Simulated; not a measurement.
Zone-centre phonons of Al$_{2}$SbP: input and output

Level of theory: DFT PBE, scalar-relativistic, plane waves, PAW.

Launched with:
```bash
dft run input.yaml --threads 2 --pin off --max-ram 7168MiB --backend cpu --events-out ev --progress --plain --runs-dir out
```

Input (bare energies are in eV):
```yaml
crystal:
  lattice:
    - [4.1287390276, 0.0, 0.0]
    - [-2.0643695138, 3.5755928835, 0.0]
    - [0.0, 0.0, 6.8261443513]
  atoms:
    - { symbol: Al, position: [0.3333333333, 0.6666666667, 0.0256720144] }
    - { symbol: Al, position: [0.6666666667, 0.3333333333, 0.4770677629] }
    - { symbol: Sb, position: [0.6666666667, 0.3333333333, 0.8705350806] }
    - { symbol: P, position: [0.3333333333, 0.6666666667, 0.3767251422] }
basis:
  ecutwfc: 420
kpoints:
  mp_grid: { grid: [12, 12, 6] }
hamiltonian:
  xc: pbe
scf:
  occupations: { method: gaussian, width: 0.01 }
output:
  eigenvalues: true
phonons:
  method: dfpt
  eigenvectors: true
```

Results section of the output:
```
--- Phonons (Γ-DFPT): 8 representative perturbations + reference, on 242 of 864 k-points (Σ response iterations 24) ---
  k mesh reduced under 2 symmetry operations, with k and −k counted as one. Each operation leaves every solved perturbation unchanged. A smaller set is not used because it would not reduce the number of displacements ...
  ASR residual: 3.202e-5 → 0.000e0 eV/Å²; symmetrization residual: 2.522e-5 eV/Å²
  ASR residual per site (eV/Å²): 1.91e-5 1.25e-5 9.60e-6 3.20e-5
  Γ frequencies (cm⁻¹): 0.00 0.00 0.00 69.91 69.91 226.69 314.55 324.85 324.85 357.40 357.40 401.43
  non-analytic LO–TO correction: not included (Born effective charges unavailable; polar crystals: no LO–TO splitting at Γ)
```

It took 2.2 min on 2 threads of Arm Neoverse V2, on a shared host, peak memory 1.7 GiB.

The cell was built by swapping an element in a database structure (itself possibly hypothetical) and relaxing; it need not be the stable form of this composition.